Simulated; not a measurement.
# Mg2ZnTeS2: a bulk modulus from differences

The cell was found from a proposed guess, not taken from experiment.

The calculation used an electronic-structure code, DFT PBE, scalar-relativistic, plane waves, PAW. The final run on the 12-atom cell used 420 eV, a Γ-centred 6×6×4 mesh, 0.02 eV smearing and no spin polarisation.

```xyz
12
Lattice="6.1600 -3.6088 0.0000 6.1600 3.6088 0.0000 0.0000 0.0000 6.8053" Properties=species:S:1:pos:R:3 pbc="T T T"
Mg    8.3874   -1.1018    6.6806
Mg    3.9326   -1.1018    6.6806
Mg    8.3874    1.1018    3.2780
Mg    3.9326    1.1018    3.2780
Zn    6.1600    2.2150    0.1548
Zn    6.1600   -2.2150    3.5575
Te    6.1600   -2.4442    0.9073
Te    6.1600    2.4442    4.3100
S     8.2068    1.1877    0.8016
S     4.1132    1.1877    0.8016
S     8.2068   -1.1877    4.2042
S     4.1132   -1.1877    4.2042
```

The cell was set to several volumes, with shape and atoms relaxed at each where symmetry leaves them free. Pressure is positive in compression, and energies count from the lowest row.

```
row  V (Å³/atom)  P (GPa)  ΔE (meV/atom)  gap on mesh (eV)
  1       22.188     8.39           70.8              3.04
  2       22.945     5.77           37.6              2.89
  3       23.701        ?              ?                 ?
  4       24.458     1.62            3.7              2.58
  5       25.214    -0.01            0.0              2.43
  6       25.971    -1.41            3.5              2.29
  7       26.727    -2.61           13.0              2.15
  8       27.736    -3.94           33.8              1.99
```

Problem. Find B = −V·ΔP/ΔV from rows 4 and 6 and from rows 1 and 2, and from the two its slope B′ and its value B0 at zero pressure.

Solution. Rows 4 and 6 give −(24.458 + 25.971)/2 × (-1.41 − (1.62))/(25.971 − 24.458) = 50.5 GPa at a mean pressure of 0.11 GPa. Rows 1 and 2 give −(22.188 + 22.945)/2 × (5.77 − (8.39))/(22.945 − 22.188) = 78.1 GPa at a mean pressure of 7.08 GPa. So B′ = (78.1 − 50.5)/(7.08 − (0.11)) = 3.96 and B0 = 50.5 − 3.96 × (0.11) = 50.1 GPa. A third-order Birch–Murnaghan fit to all the energies gives B0 = 50.4 GPa and B′ = 4.2.

Problem. Estimate the pressure and energy of row 3.

Solution. From row 5, V0 = 25.214 × (1 + (-0.01)/50.1) = 25.209 Å³/atom. Murnaghan's form P = (B0/B′)·[(V0/V)^B′ − 1] gives (50.1/3.96) × [(25.209/23.701)^3.96 − 1] = 3.50 GPa; the computed pressure is 3.54 GPa, so the estimate is off by -0.04 GPa. The work of compression from row 4, with the mean of the two pressures, gives ΔE = 3.7 + (3.50 + 1.62)/2 × (24.458 − 23.701)/160.2 × 1000 = 15.8 meV/atom (1 eV/Å³ = 160.2 GPa); the computed value is 15.7 meV/atom.

Problem. Fit the gap against pressure through the other rows and estimate it at the computed pressure of row 3.

Solution. Over the 7 rows the mean pressure is 1.1157 GPa and the mean gap is 2.481 eV. The sums of products of deviations are S_xx = 121.9 and S_xy = 10.28, so the slope is 10.28/121.9 = 0.08433 (r = 0.99, rms misfit 0.04 eV). At 3.54 GPa the line gives 2.481 + (0.08433) × (3.54 − 1.1157) = 2.69 eV. The computed value is 2.74 eV, so the line is off by -0.05 eV, no more than the largest miss among the fitted rows (0.06 eV).

These runs have no spin–orbit coupling, which can matter for Te. Kohn–Sham gaps at this level usually fall short of measured ones. The missing spin–orbit coupling can work the other way here. All volumes keep the k mesh of the relaxed cell. A later test with randomly moved atoms came back to the same energy, though modes that don't fit the test's cell weren't probed.

Wall times with 12 atoms in the input, where recorded: PBE cell relaxation (2 runs), 29 s to 4.2 min each; PBE fixed-volume relaxation (7 runs), 2.2 to 3.6 min each. They ran on one thread of Intel Xeon 6975P-C (Granite Rapids). Launch command: `dft run input.yaml --threads 1 --pin off --max-ram 2560MiB --backend cpu --events-out ev --progress --plain --runs-dir out`. This isn't a like-for-like benchmark. The hosts were shared, and the program was a development build.
